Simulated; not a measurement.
**How an unstable IrC structure lowers its energy**

Computed with an electronic-structure code, DFT PBE, scalar-relativistic, plane waves, PAW. Settings: cutoff 420 eV, Γ-centred meshes no coarser than 0.19 Å⁻¹ for metals and 0.3 Å⁻¹ for insulators (2π included), Gaussian smearing.

The start was the rock salt type (Fm-3m, No. 225), relaxed within its symmetry. A cell of 8 atoms (4 times the primitive one) was then disturbed at random, relaxed without symmetry and relaxed once more on a fine mesh. For metals, differences of a few meV/atom aren't resolved. Spin–orbit coupling is left out.

Before:

```
Ir C
1.0
     0.00000    2.19744    2.19744
     2.19744    0.00000    2.19744
     2.19744    2.19744    0.00000
Ir C
1 1
Direct
  0.00000 0.00000 0.00000
  0.50000 0.50000 0.50000
```

After:

```
Ir C
1.0
     0.00000    2.31040    2.31040
     2.31040    0.00000    2.31040
     2.31040    2.31040    0.00000
Ir C
1 1
Direct
  0.50000 0.50000 0.50000
  0.75000 0.75000 0.75000
```

**Question.** Is this a distortion of the same structure or a reconstruction, and what lowers the energy?

**Answer.** A reconstruction, from Fm-3m (No. 225) to F-43m (No. 216). Each C has on average 4 Ir contacts in place of 6, shorter on average (2.20 → 2.00 Å). The result is the zinc blende structure.

**Question.** What does it gain?

**Answer.** 919 meV/atom, with the volume going from 10.61 to 12.33 Å³/atom. Against the elements the energy goes from 1.44 to 0.52 eV/atom, so the compound stays hypothetical.

Cost: 4 runs of about 10 core-minutes in all, on Intel Xeon 6975P-C (Granite Rapids) (shared hosts).